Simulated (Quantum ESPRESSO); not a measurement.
# H on fcc sites of Pt(111): a series in the coverage, part 8 of 9

Aim: how the results for H on fcc sites of Pt(111) change with the coverage.

Quantum ESPRESSO 7.5; plane-wave DFT, PBE, GBRV ultrasoft pseudopotentials.

So far. Step 8 (Self-consistent run, 0.1111 ML): Inside the slab this potential holds the local part of the pseudopotentials, which can be repulsive at the nuclei; only its value in the vacuum has a meaning of its own. Step 9 (Relaxing the ions, 0.75 ML): The relaxation lowers the energy by 15 meV an atom. On the free atoms the largest force ends at 0.025 eV/Å.

## Step 10: SCF with pw.x, 0.75 ML

m7.esm.in

```
&control
  prefix = 'm7.esm'
  outdir = './out'
  pseudo_dir = './pseudo'
  calculation = 'scf'
  tprnfor = .true.
/
&system
  ibrav = 0
  nat = 15
  ntyp = 2
  ecutwfc = 40
  ecutrho = 200
  occupations = 'smearing'
  smearing = 'mv'
  degauss = 0.02
  assume_isolated = 'esm'
  esm_bc = 'bc1'
/
&electrons
  conv_thr = 1e-07
  mixing_beta = 0.25
  electron_maxstep = 160
  mixing_mode = 'local-TF'
  mixing_ndim = 12
/
ATOMIC_SPECIES
  Pt  195.0840  pt_pbe_v1.4.uspp.F.UPF
  H   1.0080  h_pbe_v1.4.uspp.F.UPF
CELL_PARAMETERS angstrom
  5.60837119019761 0.00000000000000 0.00000000000000
  2.80418559509881 4.85699192456390 0.00000000000000
  0.00000000000000 0.00000000000000 19.52612243497535
ATOMIC_POSITIONS crystal
  Pt  0.000000000000 0.500000000000 -0.142503378600
  Pt  0.500000000000 0.000000000000 -0.142503378600
  Pt  0.500000000000 0.500000000000 -0.142503378600
  Pt  0.000000000000 0.000000000000 -0.142503378600
  Pt  0.166666666700 0.666666666700 -0.025244667400
  Pt  0.666666666700 0.166666666700 -0.025244667400
  Pt  0.666666666700 0.666666666700 -0.025244667400
  Pt  0.166666666700 0.166666666700 -0.025244667400
  Pt  0.836039736300 0.327920527300 0.094977090200
  Pt  0.327920527300 0.836039736300 0.094977090200
  Pt  0.333333333300 0.333333333300 0.098335348100
  Pt  0.836039736300 0.836039736300 0.094977090200
  H   -0.005561378000 0.502780689000 0.142503378600
  H   0.502780689000 -0.005561378000 0.142503378600
  H   0.502780689000 0.502780689000 0.142503378600
K_POINTS automatic
  5 5 1 0 0 0
```

Run with:

```console
OMP_NUM_THREADS=1 mpirun -n 16 pw.x -nk 2 -in m7.esm.in > m7.esm.out
```

What it wrote:

```text
[banner, memory and clock lines left out]
Program PWSCF v.7.5 starts
[...]
Message from routine setup:
[...]
number of electrons       =       195.00
     number of Kohn-Sham states=          118
     kinetic-energy cutoff     =      40.0000  Ry
     charge density cutoff     =     200.0000  Ry
[...]
number of k points=     5  Marzari-Vanderbilt smearing, width (Ry)=  0.0200
[...]
Dense  grid:   171257 G-vectors     FFT dimensions: (  48,  48, 180)
[...]
negative rho (up, down):  2.262E+00 0.000E+00
     Starting wfcs are  147 randomized atomic wfcs
[...]
negative rho (up, down):  2.215E+00 0.000E+00
[...]
estimated scf accuracy    <      20.43717854 Ry
[...]
negative rho (up, down):  2.185E+00 0.000E+00
[...]
estimated scf accuracy    <       9.40371190 Ry
[...]
negative rho (up, down):  2.203E+00 0.000E+00
[...]
estimated scf accuracy    <       3.01676135 Ry
[...]
negative rho (up, down):  2.221E+00 0.000E+00
[...]
estimated scf accuracy    <       0.75396266 Ry
[...]
negative rho (up, down):  2.238E+00 0.000E+00
[...]
estimated scf accuracy    <       0.30450824 Ry
[...]
negative rho (up, down):  2.289E+00 0.000E+00
[...]
estimated scf accuracy    <       0.11544442 Ry
[...]
negative rho (up, down):  2.311E+00 0.000E+00
[...]
estimated scf accuracy    <       0.10491155 Ry
[...]
negative rho (up, down):  2.310E+00 0.000E+00
[...]
estimated scf accuracy    <       0.03193101 Ry
[...]
negative rho (up, down):  2.289E+00 0.000E+00
[...]
estimated scf accuracy    <       0.02848214 Ry
[...]
negative rho (up, down):  2.190E+00 0.000E+00
[...]
estimated scf accuracy    <       0.02318104 Ry
[...]
negative rho (up, down):  2.166E+00 0.000E+00
[...]
estimated scf accuracy    <       0.05165916 Ry
[...]
negative rho (up, down):  2.141E+00 0.000E+00
[...]
estimated scf accuracy    <       0.03584684 Ry
[...]
negative rho (up, down):  2.108E+00 0.000E+00
[...]
estimated scf accuracy    <       0.04980263 Ry
[...]
negative rho (up, down):  2.111E+00 0.000E+00
[...]
estimated scf accuracy    <       0.00549477 Ry
[...]
negative rho (up, down):  2.112E+00 0.000E+00
[...]
estimated scf accuracy    <       0.01015684 Ry
[...]
negative rho (up, down):  2.098E+00 0.000E+00
[...]
estimated scf accuracy    <       0.01398653 Ry
[...]
negative rho (up, down):  2.098E+00 0.000E+00
[...]
estimated scf accuracy    <       0.00140817 Ry
[...]
negative rho (up, down):  2.098E+00 0.000E+00
[...]
estimated scf accuracy    <       0.00040101 Ry
[...]
negative rho (up, down):  2.098E+00 0.000E+00
[...]
estimated scf accuracy    <       0.00037002 Ry
[...]
negative rho (up, down):  2.095E+00 0.000E+00
[...]
estimated scf accuracy    <       0.00024756 Ry
[...]
negative rho (up, down):  2.093E+00 0.000E+00
[...]
estimated scf accuracy    <       0.00003766 Ry
[...]
negative rho (up, down):  2.093E+00 0.000E+00
[...]
estimated scf accuracy    <       0.00006764 Ry
[...]
negative rho (up, down):  2.093E+00 0.000E+00
[...]
estimated scf accuracy    <       0.00000687 Ry
[...]
negative rho (up, down):  2.093E+00 0.000E+00
[...]
estimated scf accuracy    <       0.00000394 Ry
[...]
negative rho (up, down):  2.093E+00 0.000E+00
[...]
estimated scf accuracy    <       0.00000252 Ry
[...]
negative rho (up, down):  2.093E+00 0.000E+00
[...]
estimated scf accuracy    <       0.00000012 Ry
[...]
negative rho (up, down):  2.093E+00 0.000E+00
[...]
estimated scf accuracy    <       0.00000073 Ry
[...]
negative rho (up, down):  2.093E+00 0.000E+00
[...]
estimated scf accuracy    <       0.00000020 Ry
[...]
negative rho (up, down):  2.093E+00 0.000E+00
[...]
the Fermi energy is    -5.6378 ev
!    total energy              =   -2531.54124138 Ry
     estimated scf accuracy    <       0.00000005 Ry
     smearing contrib. (-TS)   =       0.00600503 Ry
     internal energy E=F+TS    =   -2531.54724641 Ry
[...]
one-electron contribution =   20784.23568753 Ry
     hartree contribution      =  -10413.31117329 Ry
     xc contribution           =    -684.25825289 Ry
     ewald contribution        =  -12218.21350775 Ry
     convergence has been achieved in  29 iterations
     negative rho (up, down):  2.093E+00 0.000E+00
[...]
Total force =     0.030004     Total SCF correction =     0.001446
[...]
```

It took 86 s on 16 MPI ranks of Arm Neoverse V2, shared host; peak memory 1.7 GiB.

Read from the output:

```
free energy                                                    : -34443.3733 eV
Fermi energy                                                   : -5.638 eV
vacuum line at the lower end of the cell, over the Fermi level : 5.802 eV
vacuum line at the upper end of the cell, over the Fermi level : 5.474 eV
```

Inside the slab this potential holds the local part of the pseudopotentials, which can be repulsive at the nuclei; only its value in the vacuum has a meaning of its own.

## Step 11: Relaxing the ions, 1 ML

System of this step: Pt(111), 3 layers, 1 sites a cell, 1 H on fcc sites. The cell holds 4 atoms: 3 Pt and 1 H. Its edges and angles: a = 2.804 Å, b = 2.804 Å, c = 19.526 Å, α = 90.0°, β = 90.0°, γ = 60.0°. It derives from Pt. Vacuum lies along c.

m8.relax.in

```
&control
  prefix = 'm8.relax'
  outdir = './out'
  pseudo_dir = './pseudo'
  nstep = 70
  forc_conv_thr = 0.0015
  calculation = 'relax'
/
&system
  ibrav = 0
  nat = 4
  ntyp = 2
  ecutwfc = 40
  ecutrho = 200
  occupations = 'smearing'
  smearing = 'mv'
  degauss = 0.02
/
&electrons
  conv_thr = 1e-07
  mixing_beta = 0.3
  electron_maxstep = 120
  mixing_mode = 'local-TF'
/
&ions
/
ATOMIC_SPECIES
  Pt  195.0840  pt_pbe_v1.4.uspp.F.UPF
  H   1.0080  h_pbe_v1.4.uspp.F.UPF
CELL_PARAMETERS angstrom
  2.80418559509881 0.00000000000000 0.00000000000000
  1.40209279754940 2.42849596228195 0.00000000000000
  0.00000000000000 0.00000000000000 19.52612243497535
ATOMIC_POSITIONS crystal
  Pt  0.000000000000 0.000000000000 0.362675081000 0 0 0
  Pt  0.333333333400 0.333333333400 0.479933792160 0 0 0
  Pt  0.666666666700 0.666666666700 0.597192503320
  H   0.000000000000 0.000000000000 0.637324919000
K_POINTS automatic
  9 9 1 0 0 0
```

Run with:

```console
OMP_NUM_THREADS=1 mpirun -n 16 pw.x -nk 4 -in m8.relax.in > m8.relax.out
```

What it wrote:

```text
[banner, memory and clock lines left out]
Program PWSCF v.7.5 starts
[...]
Message from routine setup:
[...]
number of electrons       =        49.00
     number of Kohn-Sham states=           30
     kinetic-energy cutoff     =      40.0000  Ry
     charge density cutoff     =     200.0000  Ry
[...]
number of k points=    12  Marzari-Vanderbilt smearing, width (Ry)=  0.0200
[...]
Dense  grid:    42785 G-vectors     FFT dimensions: (  24,  24, 180)
[...]
negative rho (up, down):  5.653E-01 0.000E+00
     Starting wfcs are   37 randomized atomic wfcs
[...]
negative rho (up, down):  5.392E-01 0.000E+00
[...]
estimated scf accuracy    <       6.13983468 Ry
[...]
negative rho (up, down):  5.216E-01 0.000E+00
[...]
estimated scf accuracy    <       2.08093713 Ry
[...]
negative rho (up, down):  5.231E-01 0.000E+00
[...]
estimated scf accuracy    <       0.20724765 Ry
[...]
negative rho (up, down):  5.300E-01 0.000E+00
[...]
estimated scf accuracy    <       0.07393915 Ry
[...]
negative rho (up, down):  5.423E-01 0.000E+00
[...]
estimated scf accuracy    <       0.00485372 Ry
[...]
negative rho (up, down):  5.503E-01 0.000E+00
[...]
estimated scf accuracy    <       0.00992001 Ry
[...]
negative rho (up, down):  5.500E-01 0.000E+00
[...]
estimated scf accuracy    <       0.00363554 Ry
[...]
negative rho (up, down):  5.470E-01 0.000E+00
[...]
estimated scf accuracy    <       0.00339215 Ry
[...]
negative rho (up, down):  5.347E-01 0.000E+00
[...]
estimated scf accuracy    <       0.00321126 Ry
[...]
negative rho (up, down):  5.264E-01 0.000E+00
[...]
estimated scf accuracy    <       0.00190840 Ry
[...]
negative rho (up, down):  5.239E-01 0.000E+00
[...]
estimated scf accuracy    <       0.00081365 Ry
[...]
negative rho (up, down):  5.233E-01 0.000E+00
[...]
estimated scf accuracy    <       0.00007777 Ry
[...]
negative rho (up, down):  5.234E-01 0.000E+00
[...]
estimated scf accuracy    <       0.00003097 Ry
[...]
negative rho (up, down):  5.232E-01 0.000E+00
[...]
estimated scf accuracy    <       0.00001290 Ry
[...]
negative rho (up, down):  5.227E-01 0.000E+00
[...]
estimated scf accuracy    <       0.00000734 Ry
[...]
negative rho (up, down):  5.225E-01 0.000E+00
[...]
estimated scf accuracy    <       0.00000127 Ry
[...]
negative rho (up, down):  5.224E-01 0.000E+00
[...]
estimated scf accuracy    <       0.00000044 Ry
[...]
negative rho (up, down):  5.223E-01 0.000E+00
[...]
the Fermi energy is     4.0961 ev
!    total energy              =    -633.18079271 Ry
     estimated scf accuracy    <       0.00000009 Ry
     smearing contrib. (-TS)   =       0.00182844 Ry
     internal energy E=F+TS    =    -633.18262115 Ry
[...]
one-electron contribution =   -3348.62420875 Ry
     hartree contribution      =    1686.46171230 Ry
     xc contribution           =    -171.34462239 Ry
     ewald contribution        =    1200.32449768 Ry
     convergence has been achieved in  18 iterations
     negative rho (up, down):  5.223E-01 0.000E+00
[...]
Total force =     0.027919     Total SCF correction =     0.000600
[...]
negative rho (up, down):  5.223E-01 0.000E+00
[...]
negative rho (up, down):  5.223E-01 0.000E+00
[...]
estimated scf accuracy    <       0.00027223 Ry
[...]
negative rho (up, down):  5.222E-01 0.000E+00
[...]
estimated scf accuracy    <       0.00002150 Ry
[...]
negative rho (up, down):  5.222E-01 0.000E+00
[...]
estimated scf accuracy    <       0.00000609 Ry
[...]
negative rho (up, down):  5.222E-01 0.000E+00
[...]
estimated scf accuracy    <       0.00000113 Ry
[...]
negative rho (up, down):  5.222E-01 0.000E+00
[...]
estimated scf accuracy    <       0.00000032 Ry
[...]
negative rho (up, down):  5.222E-01 0.000E+00
[...]
estimated scf accuracy    <       0.00000015 Ry
[...]
negative rho (up, down):  5.223E-01 0.000E+00
[...]
the Fermi energy is     4.0975 ev
!    total energy              =    -633.18152452 Ry
     estimated scf accuracy    <       0.00000003 Ry
     smearing contrib. (-TS)   =       0.00183039 Ry
     internal energy E=F+TS    =    -633.18335491 Ry
[...]
one-electron contribution =   -3349.66014912 Ry
     hartree contribution      =    1686.98595052 Ry
     xc contribution           =    -171.34026325 Ry
     ewald contribution        =    1200.83110694 Ry
     convergence has been achieved in   7 iterations
     negative rho (up, down):  5.223E-01 0.000E+00
[...]
Total force =     0.024660     Total SCF correction =     0.000209
[...]
WARNING: bfgs curvature condition failed, Theta= 0.910
[...]
negative rho (up, down):  5.221E-01 0.000E+00
[...]
negative rho (up, down):  5.221E-01 0.000E+00
[...]
estimated scf accuracy    <       0.00041607 Ry
[...]
negative rho (up, down):  5.221E-01 0.000E+00
[...]
estimated scf accuracy    <       0.00002641 Ry
[...]
negative rho (up, down):  5.221E-01 0.000E+00
[...]
estimated scf accuracy    <       0.00000596 Ry
[...]
negative rho (up, down):  5.221E-01 0.000E+00
[...]
estimated scf accuracy    <       0.00000045 Ry
[...]
negative rho (up, down):  5.221E-01 0.000E+00
[...]
estimated scf accuracy    <       0.00000019 Ry
[...]
negative rho (up, down):  5.221E-01 0.000E+00
[...]
estimated scf accuracy    <       0.00000014 Ry
[...]
negative rho (up, down):  5.221E-01 0.000E+00
[...]
estimated scf accuracy    <       0.00000002 Ry
[...]
negative rho (up, down):  5.221E-01 0.000E+00
[...]
estimated scf accuracy    <          8.4E-09 Ry
[...]
negative rho (up, down):  5.221E-01 0.000E+00
[...]
the Fermi energy is     4.1031 ev
!    total energy              =    -633.18221931 Ry
     estimated scf accuracy    <          2.7E-09 Ry
     smearing contrib. (-TS)   =       0.00183150 Ry
     internal energy E=F+TS    =    -633.18405081 Ry
[...]
one-electron contribution =   -3349.96645539 Ry
     hartree contribution      =    1687.14335032 Ry
     xc contribution           =    -171.33507328 Ry
     ewald contribution        =    1200.97412754 Ry
     convergence has been achieved in   9 iterations
     negative rho (up, down):  5.221E-01 0.000E+00
[...]
Total force =     0.021456     Total SCF correction =     0.000067
[...]
negative rho (up, down):  5.221E-01 0.000E+00
[...]
negative rho (up, down):  5.183E-01 0.000E+00
[...]
negative rho (up, down):  5.182E-01 0.000E+00
[...]
estimated scf accuracy    <       0.00700886 Ry
[...]
negative rho (up, down):  5.183E-01 0.000E+00
[...]
estimated scf accuracy    <       0.00095027 Ry
[...]
negative rho (up, down):  5.185E-01 0.000E+00
[...]
estimated scf accuracy    <       0.00033371 Ry
[...]
negative rho (up, down):  5.186E-01 0.000E+00
[...]
estimated scf accuracy    <       0.00005833 Ry
[...]
negative rho (up, down):  5.187E-01 0.000E+00
[...]
estimated scf accuracy    <       0.00000982 Ry
[...]
negative rho (up, down):  5.186E-01 0.000E+00
[...]
estimated scf accuracy    <       0.00000362 Ry
[...]
negative rho (up, down):  5.184E-01 0.000E+00
[...]
estimated scf accuracy    <       0.00000348 Ry
[...]
negative rho (up, down):  5.184E-01 0.000E+00
[...]
estimated scf accuracy    <       0.00000034 Ry
[...]
negative rho (up, down):  5.184E-01 0.000E+00
[...]
estimated scf accuracy    <       0.00000015 Ry
[...]
negative rho (up, down):  5.183E-01 0.000E+00
[...]
estimated scf accuracy    <       0.00000005 Ry
[...]
negative rho (up, down):  5.183E-01 0.000E+00
[...]
estimated scf accuracy    <          9.1E-09 Ry
[...]
negative rho (up, down):  5.183E-01 0.000E+00
[...]
the Fermi energy is     4.1293 ev
!    total energy              =    -633.18572824 Ry
     estimated scf accuracy    <          1.6E-09 Ry
     smearing contrib. (-TS)   =       0.00182688 Ry
     internal energy E=F+TS    =    -633.18755512 Ry
[...]
one-electron contribution =   -3310.77315595 Ry
     hartree contribution      =    1667.62051926 Ry
     xc contribution           =    -171.26649001 Ry
     ewald contribution        =    1181.23157158 Ry
     convergence has been achieved in  12 iterations
     negative rho (up, down):  5.183E-01 0.000E+00
[...]
Total force =     0.014384     Total SCF correction =     0.000109
[...]
negative rho (up, down):  5.176E-01 0.000E+00
[...]
negative rho (up, down):  5.175E-01 0.000E+00
[...]
estimated scf accuracy    <       0.01936780 Ry
[...]
negative rho (up, down):  5.176E-01 0.000E+00
[...]
estimated scf accuracy    <       0.00246795 Ry
[...]
negative rho (up, down):  5.180E-01 0.000E+00
[...]
estimated scf accuracy    <       0.00082197 Ry
[...]
negative rho (up, down):  5.182E-01 0.000E+00
[...]
estimated scf accuracy    <       0.00014895 Ry
[...]
negative rho (up, down):  5.183E-01 0.000E+00
[...]
estimated scf accuracy    <       0.00002308 Ry
[...]
negative rho (up, down):  5.181E-01 0.000E+00
[...]
estimated scf accuracy    <       0.00001639 Ry
[...]
negative rho (up, down):  5.179E-01 0.000E+00
[...]
estimated scf accuracy    <       0.00001984 Ry
[...]
negative rho (up, down):  5.178E-01 0.000E+00
[...]
estimated scf accuracy    <       0.00000121 Ry
[...]
negative rho (up, down):  5.178E-01 0.000E+00
[...]
estimated scf accuracy    <       0.00000083 Ry
[...]
negative rho (up, down):  5.177E-01 0.000E+00
[...]
estimated scf accuracy    <       0.00000015 Ry
[...]
negative rho (up, down):  5.177E-01 0.000E+00
[...]
estimated scf accuracy    <       0.00000003 Ry
[...]
negative rho (up, down):  5.177E-01 0.000E+00
[...]
estimated scf accuracy    <          4.5E-09 Ry
[...]
negative rho (up, down):  5.177E-01 0.000E+00
[...]
the Fermi energy is     4.1229 ev
!    total energy              =    -633.18613848 Ry
     estimated scf accuracy    <          1.1E-09 Ry
     smearing contrib. (-TS)   =       0.00182259 Ry
     internal energy E=F+TS    =    -633.18796107 Ry
[...]
one-electron contribution =   -3289.25407621 Ry
     hartree contribution      =    1656.87331675 Ry
     xc contribution           =    -171.25466455 Ry
     ewald contribution        =    1170.44746293 Ry
     convergence has been achieved in  13 iterations
     negative rho (up, down):  5.177E-01 0.000E+00
[...]
Total force =     0.008153     Total SCF correction =     0.000007
[...]
negative rho (up, down):  5.208E-01 0.000E+00
[...]
negative rho (up, down):  5.208E-01 0.000E+00
[...]
estimated scf accuracy    <       0.00756273 Ry
[...]
negative rho (up, down):  5.208E-01 0.000E+00
[...]
estimated scf accuracy    <       0.00079614 Ry
[...]
negative rho (up, down):  5.210E-01 0.000E+00
[...]
estimated scf accuracy    <       0.00028552 Ry
[...]
negative rho (up, down):  5.211E-01 0.000E+00
[...]
estimated scf accuracy    <       0.00004925 Ry
[...]
negative rho (up, down):  5.211E-01 0.000E+00
[...]
estimated scf accuracy    <       0.00000792 Ry
[...]
negative rho (up, down):  5.211E-01 0.000E+00
[...]
estimated scf accuracy    <       0.00000304 Ry
[...]
negative rho (up, down):  5.209E-01 0.000E+00
[...]
estimated scf accuracy    <       0.00000241 Ry
[...]
negative rho (up, down):  5.209E-01 0.000E+00
[...]
estimated scf accuracy    <       0.00000034 Ry
[...]
negative rho (up, down):  5.209E-01 0.000E+00
[...]
estimated scf accuracy    <       0.00000016 Ry
[...]
negative rho (up, down):  5.208E-01 0.000E+00
[...]
estimated scf accuracy    <       0.00000004 Ry
[...]
negative rho (up, down):  5.208E-01 0.000E+00
[...]
estimated scf accuracy    <       0.00000001 Ry
[...]
negative rho (up, down):  5.208E-01 0.000E+00
[...]
the Fermi energy is     4.1162 ev
!    total energy              =    -633.18627469 Ry
     estimated scf accuracy    <          1.3E-09 Ry
     smearing contrib. (-TS)   =       0.00181426 Ry
     internal energy E=F+TS    =    -633.18808895 Ry
[...]
one-electron contribution =   -3277.68250344 Ry
     hartree contribution      =    1651.08873568 Ry
     xc contribution           =    -171.25246353 Ry
     ewald contribution        =    1164.65814233 Ry
     convergence has been achieved in  12 iterations
     negative rho (up, down):  5.208E-01 0.000E+00
[...]
Total force =     0.002062     Total SCF correction =     0.000084
[...]
negative rho (up, down):  5.213E-01 0.000E+00
[...]
negative rho (up, down):  5.213E-01 0.000E+00
[...]
estimated scf accuracy    <       0.00016827 Ry
[...]
negative rho (up, down):  5.213E-01 0.000E+00
[...]
estimated scf accuracy    <       0.00001212 Ry
[...]
negative rho (up, down):  5.213E-01 0.000E+00
[...]
estimated scf accuracy    <       0.00000437 Ry
[...]
negative rho (up, down):  5.213E-01 0.000E+00
[...]
estimated scf accuracy    <       0.00000077 Ry
[...]
negative rho (up, down):  5.213E-01 0.000E+00
[...]
estimated scf accuracy    <       0.00000013 Ry
[...]
negative rho (up, down):  5.213E-01 0.000E+00
[...]
estimated scf accuracy    <       0.00000006 Ry
[...]
negative rho (up, down):  5.213E-01 0.000E+00
[...]
estimated scf accuracy    <       0.00000002 Ry
[...]
negative rho (up, down):  5.213E-01 0.000E+00
[...]
estimated scf accuracy    <          3.8E-09 Ry
[...]
negative rho (up, down):  5.213E-01 0.000E+00
[...]
estimated scf accuracy    <          2.1E-09 Ry
[...]
negative rho (up, down):  5.213E-01 0.000E+00
[...]
the Fermi energy is     4.1142 ev
!    total energy              =    -633.18628495 Ry
     estimated scf accuracy    <          5.9E-10 Ry
     smearing contrib. (-TS)   =       0.00181302 Ry
     internal energy E=F+TS    =    -633.18809797 Ry
[...]
one-electron contribution =   -3276.68006082 Ry
     hartree contribution      =    1650.58518517 Ry
     xc contribution           =    -171.25385242 Ry
     ewald contribution        =    1164.16063010 Ry
     convergence has been achieved in  10 iterations
     negative rho (up, down):  5.213E-01 0.000E+00
[...]
Total force =     0.000253     Total SCF correction =     0.000142
[...]
```

Wall time 24 s (16 MPI ranks); peak memory 0.92 GiB.

Relaxation path:

| step | energy less that of the first step (eV) | largest force (eV/Å) |
| --- | --- | --- |
| 1 | 0.0000 | 0.7038 |
| 2 | -0.0100 | 0.6308 |
| 3 | -0.0194 | 0.5514 |
| 4 | -0.0312 | 0.4398 |
| 5 | -0.0446 | 0.2803 |
| 6 | -0.0566 | 0.3742 |
| 7 | -0.0621 | 0.4086 |
| 8 | -0.0672 | 0.3475 |
| 9 | -0.0727 | 0.1790 |
| 10 | -0.0746 | 0.0378 |
| 11 | -0.0747 | 0.0065 |

The atoms that moved most (Å):

| atom | dx | dy | dz | length |
| --- | --- | --- | --- | --- |
| H4 | 0.000 | 0.000 | 0.236 | 0.236 |
| Pt3 | 0.000 | 0.000 | 0.096 | 0.096 |

The relaxation lowers the energy by 19 meV an atom. On the free atoms the largest force ends at 0.006 eV/Å.

This step gave:

| Quantity | Value |
| --- | --- |
| free energy | -8614.9383 eV |
| Fermi energy | 4.114 eV |

[end of part 8 of 9]

[Logs are printed without paths, hosts, clocks, repeated set-up lines and the standing remarks that a program may print on its own settings, such as how far it seeks lower states.]

[Hosts, paths, dates, database ids (printed as entryN), source tags and the programs' standing remarks are cut or masked in the printed files.]

[Maps of the electrostatic potential energy from the unnamed code leave out the sawtooth potential of an applied field or a dipole correction, so their vacuum need not be flat; planar profiles and work functions include it.]
